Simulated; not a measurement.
# LaS (rocksalt): exact exchange against the cheap answer, part 2 of 3

Aim: see how the gap and pressure of LaS (rocksalt) move with the amount and range of exact exchange, and what each run costs.

DFT at several levels, plane waves, PAW.

## 3. LC-ωPBE

input.yaml reads:

```yaml
crystal:
  lattice:
    - [0.0, 2.9210009391, 2.9210009391]
    - [2.9210009391, 0.0, 2.9210009391]
    - [2.9210009391, 2.9210009391, 0.0]
  atoms:
    - { symbol: La, position: [0.5, 0.5, 0.5] }
    - { symbol: S, position: [0.0, 0.0, 0.0] }
basis:
  ecutwfc: 420
  ecutrho_ratio: 4
kpoints:
  mp_grid: { grid: [6, 6, 6] }
hamiltonian:
  xc: lc_wpbe
scf:
  occupations: { method: gaussian, width: 0.05 }
  n_extra_bands: 9
output:
  forces: true
  stress: true
  eigenvalues: true
  populations: true
  hubbard: { sites: [{ species: La, l: f }] }
  dos: { projected: true, de: 0.02 }
  write_density: true
  write_potential: true
  elf: true
  volumetric_format: npy
```

Started as:

```sh
$ dft run input.yaml --threads 4 --pin off --max-ram 6144MiB --backend cpu --events-out ev --progress --plain --runs-dir out
```

Standard output:

```text
Warning: output.stress: scf.convergence.dr2_threshold = 1e-7 eV (the SCF's general default) is looser than the 2e-10 eV advised for a printed stress (1e-10 eV for each atom of the cell: 2). What an SCF threshold leaves in a stress goes as its square root, and in the free energy as the threshold itself, and one threshold admits the most on a small cell: of the crystals measured, under no hybrid functional and no lock of the moments, on runs that ended without the residual-converged pass, on stresses that held no estimate of that error, the worst erred by over 100 MPa in a component at 1e-7 eV an atom and by under 5 at 1e-10. Set scf.convergence.dr2_threshold to 2e-10 eV or tighter. The threshold is an SCF's pass mark: one that does not reach it within its budget of iterations ends unconverged, or closes short of it on a stop that the run arms, and scf.convergence.dr2_threshold's page says what that costs each kind of run
Warning: output.stress: scf.exx.energy_threshold = 1e-6 eV is looser than the 2e-8 eV advised for a stress under a hybrid functional (1e-8 eV for each atom of the cell: 2). Every SCF of the exchange loop can meet its threshold on dr2 while the loop round them stops early: no threshold on dr2 bounds what that leaves in the stress. Set scf.exx.energy_threshold to 2e-8 eV or tighter. The threshold is the loop's pass mark: a loop that does not reach it within its budget of cycles ends unconverged, and scf.exx.energy_threshold's page has the law
Warning: RAYON_NUM_THREADS=4 ignored (pool sized by the plan → 4); use --threads N
La: projections on atomic orbitals take those of the free atom [Kr 4d10] 4f0 5s2 5p6 5d1 6s2, of charge +0.00 (hamiltonian.pseudopotentials.projection_atoms); the dataset's partial waves leave at most 1.9e-5 of an orbital's norm unspanned inside its sphere
scf.n_extra_bands = 9 over 9 filled bands (N_el = 17.0): the run solves 18 bands
Engine: dft, aarch64-unknown-linux-gnu
Pseudopotentials: kind: paw
Pseudopotential: La, paw, valence charge 11, recommended cutoff 420 eV (normal), La.paw
Pseudopotential: S, paw, valence charge 6, recommended cutoff 420 eV (normal), S.paw
Functional definition: LC-wPBE
  parameter omega = 0.4/bohr
  exchange = pbe_x_sr(omega) + exact_x_lr(omega)
  correlation = pbe_c
Crystal: 2 atoms, lattice volume = 49.845 Å³
Basis set: ecut = 420 eV, 941 PW (Γ), exchange–correlation on 60×60×60 points (8 copies of the dense FFT grid, shifted against one another)
Bands: 18, of which v1, the nominal top of the filled ones, is band 9 counted from 1 (8 counted from 0)
Symmetry: 48 space group operations
Space group: Fm-3m (ITA 225), of the structure as read, at distance tolerance 3.7e-5 Å
k-points: 16 of 216
Non-local potential: La, projectors of the file, l = 0: 3, l = 1: 2, l = 2: 2, l = 3: 3
Non-local potential: S, projectors of the file, l = 0: 2, l = 1: 2, l = 2: 2
PAW form: soft (Blöchl's): semilocal exchange-correlation on the pseudo side does not see the compensation charge
PAW frozen core: La, regenerated for the run's functional, and the local potential with it (the file was generated under x = pbe(κ = 0.804, μ = 0.2195149727645171), c = pbe(β = 0.06672455060314922))
PAW frozen core: S, regenerated for the run's functional, and the local potential with it (the file was generated under x = pbe(κ = 0.804, μ = 0.2195149727645171), c = pbe(β = 0.06672455060314922))
PAW one-centre angular grid: La, 590 points (default); XC on 64 Gauss nodes
PAW one-centre angular grid: S, 110 points (default); XC on 64 Gauss nodes
Initial density: superposition of atomic densities (neutral atoms: chi_scale 0, normalization atom), corrected by the library's trained network
Initial wavefunctions: pseudopotential atomic-orbital guess
Functional: x = pbe(κ = 0.804, μ = 0.2195149727645171), c = pbe(β = 0.06672455060314922), warm-up for x = pbe(κ = 0.804, μ = 0.2195149727645171) + 1 (exact − pbe) at long range (ω = 0.7558904498503081 Å⁻¹), c = pbe(β = 0.06672455060314922)
SCF iter   1: F=—  HF=-7156.519977 eV  |F-HF|=—  |Δ(HF+E_count)|=         —  Δρ=1.24e-3  dr2=5.49e-4  ethr=1.77e-3  ⟨swp⟩=5.8  Hψ=1293  notcnv=0
preconditioner: auto → none  [insulator: Δε(μ)=0.465 eV  Ē_g=12.375 eV  σ=0.050 eV  W_gap=0.53  n_scr=14 (ndim 8)  ℏωp=20.4 eV  f_vac=0.000  D(μ)=2.13/eV (n_scr^D=14)]
SCF iter   2: F=—  HF=-7156.520672 eV  |F-HF|=—  |Δ(HF+E_count)|=   6.95e-4  Δρ=5.85e-4  dr2=1.25e-4  ethr=3.23e-6  ⟨swp⟩=4.8  Hψ=901  notcnv=0
SCF iter   3: F=—  HF=-7156.520742 eV  |F-HF|=—  |Δ(HF+E_count)|=   7.02e-5  Δρ=2.71e-4  dr2=1.89e-5  ethr=7.37e-7  ⟨swp⟩=3.4  Hψ=509  notcnv=0
SCF iter   4: F=—  HF=-7156.520774 eV  |F-HF|=—  |Δ(HF+E_count)|=   3.18e-5  Δρ=9.01e-5  dr2=1.95e-6  ethr=1.11e-7  ⟨swp⟩=3.1  Hψ=474  notcnv=0
SCF iter   5: F=—  HF=-7156.520778 eV  |F-HF|=—  |Δ(HF+E_count)|=   4.32e-6  Δρ=3.11e-5  dr2=7.36e-7  ethr=1.15e-8  ⟨swp⟩=4.3  Hψ=618  notcnv=0
SCF iter   6: F=—  HF=-7156.520778 eV  |F-HF|=—  |Δ(HF+E_count)|=   1.94e-7  Δρ=1.19e-5  dr2=1.05e-7  ethr=4.33e-9  ⟨swp⟩=3.0  Hψ=462  notcnv=0
iter 7 solved again at ethr=3.29e-11 eV; its pass at ethr=6.19e-10 eV (dr2=5.59e-9 eV) is discarded
SCF iter   7: F=—  HF=-7156.520778 eV  |F-HF|=—  |Δ(HF+E_count)|=   1.16e-8  Δρ=2.21e-6  dr2=5.75e-9  ethr=3.29e-11  ⟨swp⟩=3.4  Hψ=1040  notcnv=0
SCF iter   8: F=—  HF=-7156.520778 eV  |F-HF|=—  |Δ(HF+E_count)|=   1.16e-9  Δρ=1.58e-6  dr2=2.75e-9  ethr=3.29e-11  ⟨swp⟩=2.0  Hψ=428  notcnv=0
SCF iter   9: F=-7156.520778 eV  HF=-7156.520778 eV  |F-HF|=0.00e0  |Δ(HF+E_count)|=  7.04e-10  Δρ=9.04e-8  dr2=1.52e-12  ethr=1.62e-11  ⟨swp⟩=3.8  Hψ=522  notcnv=0
SCF 1 converged in 9 iterations: F = -7156.520778 eV  dr2 = 1.52e-12
Initial density: handed on by an earlier stage of this run
Initial wavefunctions: those handed on with the density
Functional: x = pbe(κ = 0.804, μ = 0.2195149727645171) + 1 (exact − pbe) at long range (ω = 0.7558904498503081 Å⁻¹), c = pbe(β = 0.06672455060314922)
Exchange kernel: α = 0.0000 at short range, 1.0000 at long range (ω = 0.7559 Å⁻¹), several ranges, Wigner–Seitz truncation, v(0) = 16823.8609 eV·Å³, q-mesh 6×6×6, nearest image of the exchange supercell L = 24.79 Å, pair-density grid 24×24×24, without the augmentation charges, whose exchange is taken in its separable form by FFT convolution over the k-point mesh (the finest that the files' search goes to), smooth part of the exact exchange by density-matrix convolution
Frozen-core exchange: fock
[... 2 lines left out ...]
preconditioner: auto → none  [insulator: Δε(μ)=0.151 eV  Ē_g=13.653 eV  σ=0.050 eV  W_gap=0.75  n_scr=14 (ndim 8)  ℏωp=13.9 eV  f_vac=0.000  D(μ)=1.00/eV (n_scr^D=8)]
[... 4 lines left out ...]
SCF 2 converged in 5 iterations: F = -7154.388741 eV  dr2 = 8.54e-8
hybrid outer 1: dexx = +8.313e-2 eV, tail = 6.56e-2 eV
Exchange kernel: α = 0.0000 at short range, 1.0000 at long range (ω = 0.7559 Å⁻¹), several ranges, Wigner–Seitz truncation, v(0) = 16823.8609 eV·Å³, q-mesh 6×6×6, nearest image of the exchange supercell L = 24.79 Å, pair-density grid 24×24×24, without the augmentation charges, whose exchange is taken in its separable form by FFT convolution over the k-point mesh (the finest that the files' search goes to), smooth part of the exact exchange by density-matrix convolution
Frozen-core exchange: fock
[... 1 line left out ...]
preconditioner: auto → none  [insulator: Δε(μ)=1.153 eV  Ē_g=13.213 eV  σ=0.050 eV  W_gap=0.75  n_scr=14 (ndim 8)  ℏωp=13.9 eV  f_vac=0.000  D(μ)=1.00/eV (n_scr^D=8)]
[... 6 lines left out ...]
SCF 3 converged in 7 iterations: F = -7154.492712 eV  dr2 = 1.95e-9
  Residual-converged pass: ⟨swp⟩=3.0  Hψ=524  notcnv=0  max |occ|·‖R‖ = 2.3e-6 eV (tolerance 2.4e-6 eV)  dr2=2.08e-9  dr2_onsite=2.35e-10  max |Δocc| = 4.9e-229
hybrid outer 2: dexx = +7.107e-3 eV, tail = 6.57e-3 eV, Δε = 4.30e-1 eV (about 2.01e-1 eV left of the loop's levels)
Exchange kernel: α = 0.0000 at short range, 1.0000 at long range (ω = 0.7559 Å⁻¹), several ranges, Wigner–Seitz truncation, v(0) = 16823.8609 eV·Å³, q-mesh 6×6×6, nearest image of the exchange supercell L = 24.79 Å, pair-density grid 24×24×24, without the augmentation charges, whose exchange is taken in its separable form by FFT convolution over the k-point mesh (the finest that the files' search goes to), smooth part of the exact exchange by density-matrix convolution
Frozen-core exchange: fock
[... 1 line left out ...]
preconditioner: auto → none  [insulator: Δε(μ)=1.156 eV  Ē_g=13.132 eV  σ=0.050 eV  W_gap=0.75  n_scr=14 (ndim 8)  ℏωp=13.9 eV  f_vac=0.000  D(μ)=1.00/eV (n_scr^D=8)]
[... 4 lines left out ...]
SCF 4 stopped early in 5 iterations: F = -7154.503434 eV  dr2 = 6.70e-5
hybrid outer 3: dexx = +1.663e-3 eV, tail = 1.64e-3 eV, Δε = 4.52e-2 eV (about 9.44e-3 eV left of the loop's levels)
Exchange kernel: α = 0.0000 at short range, 1.0000 at long range (ω = 0.7559 Å⁻¹), several ranges, Wigner–Seitz truncation, v(0) = 16823.8609 eV·Å³, q-mesh 6×6×6, nearest image of the exchange supercell L = 24.79 Å, pair-density grid 24×24×24, without the augmentation charges, whose exchange is taken in its separable form by FFT convolution over the k-point mesh (the finest that the files' search goes to), smooth part of the exact exchange by density-matrix convolution
Frozen-core exchange: fock
[... 1 line left out ...]
preconditioner: auto → none  [insulator: Δε(μ)=1.156 eV  Ē_g=13.104 eV  σ=0.050 eV  W_gap=0.75  n_scr=14 (ndim 8)  ℏωp=13.9 eV  f_vac=0.000  D(μ)=1.00/eV (n_scr^D=8)]
[... 3 lines left out ...]
SCF iter   5: F=—  HF=-7154.503785 eV  |F-HF|=—  |Δ(HF+E_count)|=   1.36e-7  Δρ=2.11e-6  dr2=1.74e-6  ethr=1.12e-10  ⟨swp⟩=4.8  Hψ=711  notcnv=0
SCF iter   6: F=—  HF=-7154.503785 eV  |F-HF|=—  |Δ(HF+E_count)|=   1.69e-9  Δρ=2.18e-7  dr2=1.74e-6  ethr=2.14e-11  ⟨swp⟩=3.5  Hψ=578  notcnv=0
SCF iter   7: F=-7154.503793 eV  HF=-7154.503793 eV  |F-HF|=3.78e-8  |Δ(HF+E_count)|=   8.59e-6  Δρ=1.00e-5  dr2=2.54e-7  ethr=1.00e-12  ⟨swp⟩=7.1  Hψ=1005  notcnv=0
SCF 5 stopped early in 7 iterations: F = -7154.503793 eV  dr2 = 2.54e-7
hybrid outer 4: dexx = +4.811e-5 eV, tail = 3.98e-6 eV, Δε = 1.26e-2 eV (about 2.58e-3 eV left of the loop's levels)
Exchange kernel: α = 0.0000 at short range, 1.0000 at long range (ω = 0.7559 Å⁻¹), several ranges, Wigner–Seitz truncation, v(0) = 16823.8609 eV·Å³, q-mesh 6×6×6, nearest image of the exchange supercell L = 24.79 Å, pair-density grid 24×24×24, without the augmentation charges, whose exchange is taken in its separable form by FFT convolution over the k-point mesh (the finest that the files' search goes to), smooth part of the exact exchange by density-matrix convolution
Frozen-core exchange: fock
SCF iter   1: F=—  HF=-7154.503804 eV  |F-HF|=—  |Δ(HF+E_count)|=         —  Δρ=9.49e-6  dr2=1.50e-7  ethr=1.17e-7  ⟨swp⟩=6.4  Hψ=924  notcnv=0
preconditioner: auto → none  [insulator: Δε(μ)=1.157 eV  Ē_g=13.099 eV  σ=0.050 eV  W_gap=0.75  n_scr=14 (ndim 8)  ℏωp=13.9 eV  f_vac=0.000  D(μ)=1.00/eV (n_scr^D=8)]
SCF iter   2: F=—  HF=-7154.503804 eV  |F-HF|=—  |Δ(HF+E_count)|=   3.19e-8  Δρ=1.13e-6  dr2=5.98e-8  ethr=5.13e-10  ⟨swp⟩=3.8  Hψ=523  notcnv=0
SCF iter   3: F=—  HF=-7154.503804 eV  |F-HF|=—  |Δ(HF+E_count)|=  5.84e-10  Δρ=5.42e-7  dr2=5.90e-8  ethr=3.70e-12  ⟨swp⟩=4.8  Hψ=749  notcnv=0
SCF iter   4: F=—  HF=-7154.503804 eV  |F-HF|=—  |Δ(HF+E_count)|=  3.09e-11  Δρ=1.58e-7  dr2=5.89e-8  ethr=1.00e-12  ⟨swp⟩=2.0  Hψ=424  notcnv=0
SCF iter   5: F=-7154.503804 eV  HF=-7154.503804 eV  |F-HF|=2.57e-9  |Δ(HF+E_count)|=   4.63e-7  Δρ=2.36e-6  dr2=1.23e-8  ethr=1.00e-12  ⟨swp⟩=6.8  Hψ=908  notcnv=0
SCF 6 converged in 5 iterations: F = -7154.503804 eV  dr2 = 1.23e-8
  Residual-converged pass: ⟨swp⟩=1.6  Hψ=305  notcnv=0  max |occ|·‖R‖ = 2.3e-6 eV (tolerance 2.4e-6 eV)  dr2=1.23e-8  dr2_onsite=2.37e-10  max |Δocc| = 0.0e0
hybrid outer 5: dexx = +8.707e-7 eV, tail = 1.55e-7 eV, Δε = 6.39e-4 eV (about 1.67e-4 eV left of the loop's levels)
Exchange kernel: α = 0.0000 at short range, 1.0000 at long range (ω = 0.7559 Å⁻¹), several ranges, Wigner–Seitz truncation, v(0) = 16823.8609 eV·Å³, q-mesh 6×6×6, nearest image of the exchange supercell L = 24.79 Å, pair-density grid 24×24×24, without the augmentation charges, whose exchange is taken in its separable form by FFT convolution over the k-point mesh (the finest that the files' search goes to), smooth part of the exact exchange by density-matrix convolution
Frozen-core exchange: fock
SCF iter   1: F=—  HF=-7154.503805 eV  |F-HF|=—  |Δ(HF+E_count)|=         —  Δρ=4.07e-6  dr2=1.67e-8  ethr=4.55e-9  ⟨swp⟩=7.1  Hψ=1021  notcnv=0
SCF iter   2: F=-7154.503805 eV  HF=-7154.503805 eV  |F-HF|=1.91e-11  |Δ(HF+E_count)|=   6.12e-9  Δρ=3.15e-7  dr2=2.57e-9  ethr=8.10e-11  ⟨swp⟩=3.6  Hψ=509  notcnv=0
SCF 7 converged in 2 iterations: F = -7154.503805 eV  dr2 = 2.57e-9
  Residual-converged pass: ⟨swp⟩=3.1  Hψ=542  notcnv=0  max |occ|·‖R‖ = 2.3e-6 eV (tolerance 2.4e-6 eV)  dr2=2.56e-9  dr2_onsite=5.42e-12  max |Δocc| = 1.0e-232
hybrid outer 6: dexx = +2.769e-8 eV, tail = 1.05e-8 eV, Δε = 1.51e-4 eV (about 5.52e-5 eV left of the loop's levels), ΔF = 5.78e-30 eV/Å (tail 1.48e-29)
hybrid SCF converged: 6 outer / 31 inner (+9 warm-up), last move |dexx| = 2.77e-8 eV, tail = 1.05e-8 eV
Stability not checked: this state was not tested for a lower state beside it, because the functional holds exact exchange (a hybrid, or Hartree-Fock), whose exchange loop this test does not read (fock_operator; see scf.lower_state_search)
Free energy (F): -7154.503805 eV
Frozen-core exchange: fock
Harris-Foulkes:  -7154.503805 eV  (|F-HF|=1.91e-11)
Internal energy: -7154.502556 eV  (E = F + TS)
E sigma→0 (E₀):  -7154.503180 eV
Entropy (-TS):   -0.001248 eV (-0.624 meV/atom)
Fermi energy:    12.394194 eV
--- Per-component energies (eV) ---
  E_band       = -99.924351
  E_kinetic    = 301.432517
  E_local      = -380.828840  (includes V_loc(G=0)·N_el)
  E_nonlocal   = 121.062933
  E_hartree    = 120.571322
  E_xc         = -139.621954
  E_vxc        = -151.441423  (∫ρ·V_xc dr)
  E_exx        = -82.841461  (= α·E_x^exact, valence–valence)
  E_paw        = -6029.894777  (= ΣΔE_a)
  E_vpaw       = -65.609376  (= ΣTr[D̂ρ^β])
  E_aug_tail   = 0.000002  (compensation charges beyond the density's cutoff)
  E_ewald      = -1064.405191
  E_core_change = 0.022895  (= ΣΔE_core)
  E_smearing   = -0.001248  (= −TS)
  E_closure    = -0.000001  (closes the sum)
  Σ components = -7154.503805   (vs F -7154.503805, Δ=0.00e0)
--- Forces (eV/Å), atoms counted from 1 ---
  atom   1  La     0.00000000    -0.00000000    -0.00000000
  atom   2  S     -0.00000000     0.00000000     0.00000000
  max |Σ_I F_I| component: 6.57e-30 eV/Å
--- Stress (GPa, compression-positive) ---
       -0.674864       0.000000       0.000000
        0.000000      -0.674864       0.000000
       -0.000000       0.000000      -0.674864
  P = ⅓ Tr σ = -0.6749 GPa (-6.749 kbar)
--- Band table (eV; the first three rows and the last of 16) ---
  k-point 0: bands = ["-27.9767", "-9.9959", "-9.9959", "-9.9959", "-7.8786", "5.2242", "5.2242", "5.2242", "14.0902", "14.0902", "14.0902", "15.7157", "15.7157", "16.0444", "16.8708", "18.5211", "18.5211", "18.5211"]
  k-point 1: bands = ["-27.9462", "-10.6819", "-10.0143", "-10.0143", "-7.0955", "4.1260", "4.5925", "4.5925", "13.5269", "14.6110", "14.6110", "16.7213", "16.7213", "17.2523", "17.6954", "18.5265", "18.5277", "18.5277"]
  k-point 2: bands = ["-27.8889", "-11.5500", "-10.0449", "-10.0449", "-6.0115", "2.3671", "3.6238", "3.6238", "14.3741", "16.1550", "16.1550", "17.9788", "17.9788", "18.2987", "18.4695", "18.4695", "18.5370", "18.5468"]
  k-point 15: bands = ["-27.8188", "-10.9414", "-10.7070", "-10.5989", "-6.9361", "3.6427", "4.2502", "4.4440", "10.5100", "16.2936", "17.8750", "18.0482", "18.1531", "18.1815", "18.3991", "18.7674", "18.9407", "18.9688"]
--- Löwdin populations: 2 sites ---
  site symbol       q [e]
     0     La     10.6338
     1      S      6.2892
  spilling = 0.004533 (of n_electrons = 17.000000)
--- Occupation matrices: 1 shell (Löwdin-built; ε = 2.00e-2, provisional) ---
  La0 f_4F: site group Oh (m-3m)
  La0 f_4F -      Tr n = 0.0826  λ = 0.007 0.007 0.007 0.010 0.018 0.018 0.018  [7× z3 0.14 (T1u 0.43) T1u(0.43)]
  Tr n, λ and their labels are of the run-group-symmetrised matrices; stabiliser: 96 of 96 elements of G0×{1,Θ} (closed), max defect 7.5e-17 at τ = 4.2e-3
```

Wall time 28 s (4 threads of Arm Neoverse V1, shared host); peak memory 1.9 GiB.

In short: volume 24.923 Å³/atom, pressure -0.67 GPa, metallic.

The density of states, summed over windows 1 eV wide (Fermi level at zero):

| from | to | total | La 4f | La 5d |
| --- | --- | --- | --- | --- |
| -7 | -6 | 0.00 | 0.00 | 0.00 |
| -6 | -5 | 0.00 | 0.00 | 0.00 |
| -5 | -4 | 0.01 | 0.00 | 0.01 |
| -4 | -3 | 0.11 | 0.00 | 0.10 |
| -3 | -2 | 0.21 | 0.01 | 0.18 |
| -2 | -1 | 0.27 | 0.02 | 0.21 |
| -1 | 0 | 0.34 | 0.03 | 0.26 |
| 0 | 1 | 0.41 | 0.05 | 0.29 |
| 1 | 2 | 0.46 | 0.06 | 0.30 |
| 2 | 3 | 0.47 | 0.07 | 0.33 |
| 3 | 4 | 0.97 | 0.22 | 0.60 |
| 4 | 5 | 2.42 | 0.89 | 1.11 |

Below -7 eV the file holds 5.8 more states, down to its end at -10 eV.

The projection uses the shells of the potentials' files: it has no valence p orbitals on La, so such weight is missing from the shares.

The maps below are laid out on this run's own conventional cell (a, b, c = 5.842, 5.842, 5.842 Å).

Density in a lattice plane of the grid's cell (edges 5.84 and 5.84 Å, at 0.000 of the third edge), which holds La and S.

Ten even steps from '0' (-0.05 e/Å³) to '9' (1.65 e/Å³):
```
356532124899899842123565
765421113589998531112456
443211111346664311111234
221110000112221100001112
111100000111111100000111
221100001112221110000112
664311111234443211111346
998531112456765421113589
899842123565356532124899
789852123662026632125898
899842123565356532124899
998531112456765421113589
664311111234443211111346
221100001112221110000112
111100000111111100000111
221110000112221100001112
443211111346664311111234
765421113589998531112456
356532124899899842123565
026632125898789852123662
```
Columns run along the first of these edges and rows up along the second, over one cell in 24 and 20 even steps from the bottom left corner. Atoms in the plane (fractional): La at (0.00, 0.50), La at (0.50, 0.00), S at (0.00, 0.00), S at (0.50, 0.50).

ELF in the same plane.

Ten even steps from '0' (0.01) to '9' (0.85):
```
248995238973138983259984
899995126999899962159999
999974113689998631147999
776542100134442100124567
221111011112221111011112
443100124567776542100124
998631147999999974113689
899962159999899995126999
137983259984248995238983
015983269961016996238951
138983259984248995238973
899962159999899995126999
998631147999999974113689
442100124567776542100134
221111011112221111011112
776542100124443100124567
999974113689998631147999
899995126999899962159999
248995238983137983259984
016996238951015983269961
```
Columns run along the first of these edges and rows up along the second, over one cell in 24 and 20 even steps from the bottom left corner. Atoms in the plane (fractional): La at (0.00, 0.50), La at (0.50, 0.00), S at (0.00, 0.00), S at (0.50, 0.50).

Both are smooth fields of the valence electrons: close to the nuclei they are not physical.

The highest ELF values outside the cores: 0.86 in the shell around S, 0.8 Å from S.

[end of part 2 of 3]
